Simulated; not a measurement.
Level of theory: DFT PBE, scalar-relativistic, plane waves, PAW. Settings: cutoff 420 eV, Γ-centred meshes spaced at most about 0.3 Å⁻¹, and about 0.25 Å⁻¹ or finer for metals (2π included), Gaussian smearing. Spin is collinear in cells that carry moments; the others ran without spin or lost their moments.

These are static total energies at zero pressure.

Problem. Which of these relaxed structures of TiWSe3 is the lowest in energy?
A.
(parallel moments up to 2.1 μB)
Space group Pm-3m (No. 221). a = 4.933 Å, b = 4.933 Å, c = 4.933 Å, α = 90.00°, β = 90.00°, γ = 90.00°
```tsv
atom	site	symmetry	x	y	z
Ti	1b	m-3m	0.5000	0.5000	0.5000
Se	3d	4/mm.m	0.0000	0.0000	0.5000
W	1a	m-3m	0.0000	0.0000	0.0000
```

B.
(no moments)
Space group Pm-3m (No. 221). a = 4.792 Å, b = 4.792 Å, c = 4.792 Å, α = 90.00°, β = 90.00°, γ = 90.00°
| atom | site | symmetry | x | y | z |
| --- | --- | --- | --- | --- | --- |
| Ti | 1a | m-3m | 0.0000 | 0.0000 | 0.0000 |
| W | 1b | m-3m | 0.5000 | 0.5000 | 0.5000 |
| Se | 3d | 4/mm.m | 0.5000 | 0.0000 | 0.0000 |

Solution. A. The other, B, lies 0.41 eV/atom higher. Forms: A cubic perovskite type, Pm-3m; B cubic perovskite type, Pm-3m. Counting Se atoms around Ti and W (those within 1.25 times the shortest such distance or 1.15 times the sum of covalent radii, 1.27 where that leaves under three; the shortest distance is added where it exceeds 1.18 times the sum of covalent radii): A has Ti 12 from 3.5 Å, W 6; B has Ti 6, W 12 from 3.4 Å. Both come from invented guesses. The lowest form computed isn't among them: it has space group P4mm (No. 99), 23.5 Å³/atom and lies 0.43 eV/atom below the best shown. Even the lowest of the cells shown lies +0.45 eV/atom against the elements.

These runs have no spin–orbit coupling, which can matter for W. The magnetic state reached may not be the lowest. Cells relaxed within their symmetry can be saddle points. Some candidate types were left out of the draw beforehand, so a known form may be missing.
